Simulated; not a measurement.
# TiO2, settings compared

The input file (plane waves):

```yaml
crystal:
  lattice:
    - [4.631502, 0.051706, 0.104064]
    - [0.051706, 4.548118, 0.022363]
    - [0.067028, 0.014404, 3.033919]
  atoms:
    - { symbol: Ti, position: [0.002275, 0.965594, 0.984043] }
    - { symbol: Ti, position: [0.516559, 0.519209, 0.492747] }
    - { symbol: O, position: [0.281908, 0.323277, 0.969498], spin: 0.8 }
    - { symbol: O, position: [0.198257, 0.794899, 0.496246] }
    - { symbol: O, position: [0.700985, 0.678163, 0.016429] }
    - { symbol: O, position: [0.781405, 0.180939, 0.518482], spin: 0.7 }
kpoints:
  mp_grid: { grid: [4, 4, 6], shift: [0.0, 0.5, 0.0] }
magnetization:
  spin_polarized: true
scf:
  occupations: { method: cold, width: 0.0219 }
hamiltonian:
  pseudopotentials: { kind: paw }
  xc: r2scan
total_charge: 2
basis:
  ecutwfc: 500
output:
  forces: true
  stress: true
  eigenvalues: true
```

The command:

```bash
dft run input.yaml --threads 1 --pin off --max-ram 2560MiB --backend cpu --events-out ev --progress --plain --runs-dir out
```

Origin of the cell: a strained cell with displaced atoms, so it need not be a known compound.

Output of this run (shortened):

```
Pseudopotentials: kind: paw
Pseudopotential: Ti, paw, valence charge 12, recommended cutoff 500 eV (meta_gga), Ti.paw
Pseudopotential: O, paw, valence charge 6, recommended cutoff 500 eV (meta_gga), O.paw
Functional definition: r2SCAN
  exchange = r2scan_x(k0 = k0, k1 = k1, a1 = a1)
  correlation = r2scan_c
Crystal: 6 atoms, lattice volume = 63.867 Å³
Basis set: ecut = 500 eV, 1625 PW (Γ), exchange–correlation on 144×144×96 points (64 copies of the dense FFT grid, shifted against one another)
Bands: 30, of which v1, the nominal top of the filled ones, is band 23 counted from 1 (22 counted from 0)
Symmetry: 1 space group operations
Space group: P1 (ITA 1), of the structure as read, at distance tolerance 4.0e-5 Å
[… 9 lines left out …]
Initial density: superposition of atomic densities (chi_scale 0.1, normalization cell, long waves kept (reshape's long-wave potential 0.01 eV rms))
Starting moments: Σ|m| = 1.5 μB on 2 of 6 sites
Functional: x = r2scan, c = r2scan; τ floored in thin density (d = 2e-4 eV/Å³)
SCF iter   1: F=—  HF=-7309.937706 eV  Δρ=8.68e-2  dr2=1.49e1  dr2_τ=1.73e-1  dr2_m=5.53e-1  M=1.958 μB ∫|m|=2.151 μB
SCF iter   2: F=—  HF=-7307.551884 eV  Δρ=4.90e-2  dr2=6.03e0  dr2_τ=4.17e-2  dr2_m=6.67e-2  M=2.000 μB ∫|m|=2.306 μB  defer=140  κ⁻¹=1.0e0(r=1)
SCF iter   3: F=—  HF=-7307.141100 eV  Δρ=2.70e-2  dr2=1.69e0  dr2_τ=1.58e-2  dr2_m=1.69e-2  M=2.000 μB ∫|m|=2.359 μB  defer=136  κ⁻¹=4.9e-2(r=2)
SCF iter   4: F=—  HF=-7307.815956 eV  Δρ=1.43e-2  dr2=4.87e-1  dr2_τ=5.25e-3  dr2_m=3.70e-3  M=2.000 μB ∫|m|=2.323 μB  defer=135  κ⁻¹=2.0e-2(r=3)
SCF iter   5: F=—  HF=-7307.971889 eV  Δρ=7.60e-3  dr2=1.04e-1  dr2_τ=2.18e-3  dr2_m=1.91e-3  M=2.000 μB ∫|m|=2.330 μB  defer=133  κ⁻¹=3.7e-3(r=4)
[… 8 lines left out …]
SCF iter  14: F=—  HF=-7308.011458 eV  S|Δr|=    0.00e0  Δρ=5.06e-5  dr2=7.76e-6  dr2_τ=9.84e-8  dr2_m=2.61e-8  M=2.000 μB ∫|m|=2.358 μB  defer=129  κ⁻¹=6.4e-2(r=2)
SCF iter  15: F=—  HF=-7308.011460 eV  S|Δr|=    0.00e0  Δρ=2.52e-5  dr2=3.36e-6  dr2_τ=2.53e-8  dr2_m=1.20e-8  M=2.000 μB ∫|m|=2.358 μB  defer=129  κ⁻¹=4.0e-2(r=3)
SCF iter  16: F=—  HF=-7308.011460 eV  S|Δr|=    0.00e0  Δρ=1.97e-5  dr2=7.95e-7  dr2_τ=1.65e-8  dr2_m=7.73e-9  M=2.000 μB ∫|m|=2.357 μB  defer=129  κ⁻¹=8.8e-3(r=4)
SCF iter  17: F=—  HF=-7308.011460 eV  S|Δr|=    0.00e0  Δρ=1.65e-5  dr2=4.16e-7  dr2_τ=8.51e-9  dr2_m=4.18e-9  M=2.000 μB ∫|m|=2.357 μB  defer=129  κ⁻¹=4.9e-3(r=5)
SCF iter  18: F=-7308.011460 eV  HF=-7308.011460 eV  S|Δr|=    0.00e0  Δρ=5.76e-6  dr2=8.62e-8  dr2_τ=1.12e-9  dr2_m=2.75e-9  M=2.000 μB ∫|m|=2.357 μB
SCF 1 converged in 18 iterations: F = -7308.011460 eV  dr2 = 8.62e-8
this state was not tested for a lower state beside it, because cold or Methfessel-Paxton smearing, or corrected tetrahedra, fill the levels in a way that the test cannot read (fill_not_monotonic; see scf.lower_state_search)
SCF converged after 18 iterations
Magnetization: 2.0000 μB (24.0000 up, 22.0000 down)
Absolute magnetization: 2.3575 μB (∫|ρ↑−ρ↓|, with the PAW one-centre terms)
Spin contamination: 0.0276 ħ² per cell (⟨S²⟩ above its minimum at these occupations)
Per-site moments (μB) at R_I (Å): [(-0.049905, 0.770565), (-0.049998, 0.742420), (0.825712, 0.819548), (0.162817, 0.770565), (0.159048, 0.742420), (0.734527, 0.804079)]
Free energy (F): -7308.011460 eV
Harris-Foulkes:  -7308.011460 eV  (|F-HF|=8.75e-9)
Internal energy: -7308.011518 eV  (E = F + TS)
E sigma→0 (E₀):  -7308.011480 eV
Entropy (-TS):   0.000058 eV (0.010 meV/atom)
Fermi energy:    7.634189 eV
--- Per-component energies (eV) ---
  E_band       = -485.383001
  E_kinetic    = 1207.696898
  E_local      = -3092.066964  (includes V_loc(G=0)·N_el)
  E_nonlocal   = 186.259446
  E_hartree    = 1159.335358
  E_xc         = -461.263542
  E_vxc        = -661.772093  (∫ρ·V_xc dr)
  E_paw        = -2740.061928  (= ΣΔE_a)
  E_vpaw       = -487.982075  (= ΣTr[D̂ρ^β])
  E_aug_tail   = 0.004179  (compensation charges beyond the density's cutoff)
  E_vtau       = 43.810537  (kinetic-family band-sum trace: ∫τ·v_τ [+ j·A + Jᵃ·Aᵃ] dr)
  E_ewald      = -3567.280286
[… 7 lines left out …]
  atom   2  Ti    -0.951936     0.487472     0.642416
  atom   3  O     -0.578883    -0.958599     0.858592
  atom   4  O     -0.270157     0.467633    -0.168580
  atom   5  O      0.993178     1.023959    -1.635294
  atom   6  O      0.224123    -0.593424    -0.133564
  max |Σ_I F_I| component: 1.26e-4 eV/Å
--- Stress (GPa, compression-positive) ---
       22.601035      -2.964620      -7.018470
       -2.964707      22.536782      -4.082743
       -7.018448      -4.082744      27.691614
  P = ⅓ Tr σ = 24.2765 GPa (242.765 kbar)
```

The same input was run again with these changes:

1. `basis.ecutrho_ratio` default → 8; `hamiltonian.hubbard` default → { sites: [{ species: Ti, l: d, u_eff: 8.0 }], double_counting: fll }; `scf.mixing.preconditioner` default → local_kerker
2. `scf.n_extra_bands` default → 32; `scf.convergence.dr2_threshold` default → 1.0e-09; `hamiltonian.pseudopotentials` { kind: paw } → { kind: nc }
3. `scf.mixing.algorithm` default → anderson; `scf.mixing.beta` default → 0.5
4. `basis.ecutwfc` 500 → "80 eV"; `scf.max_iter` default → 100

| run | end | SCF iterations | P (GPa) | max force component (eV/Å) | gap on mesh (eV) | moment (μB) | ΔE(σ→0) (meV/atom) |
| --- | --- | --- | --- | --- | --- | --- | --- |
| base | converged | 18 | – | 1.635 | none | 2.00 | 0 |
| 1 | converged | 17 | – | 2.034 | none | 2.00 | – |
| 2 | converged | 24 | – | 2.426 | none | 2.00 | – |
| 3 | converged | 17 | – | 1.635 | none | 2.00 | 0.00 |
| 4 | converged | 22 | – | 4.873 | none | 0.00 | 88240.90 |

Energies are compared only where functional, datasets, charge and starting cell are the same.

Not properties of the system: run 4 (a cutoff far too low).

Caveats of the base run: charged cell with a uniform background, whose pressure depends on convention; one start, so the magnetic state may not be the lowest; the k mesh is coarse if the cell is a metal.

Run 2: the cutoff lies below the datasets' advice.
Run 4: a starting moment was lost; no moments, though an odd count or open d shells may carry them; the cutoff lies below the datasets' advice.

Time of the base run: 100 s on 1 thread of Arm Neoverse V1 (shared host), peak memory 0.54 GiB, from the program's own first density.
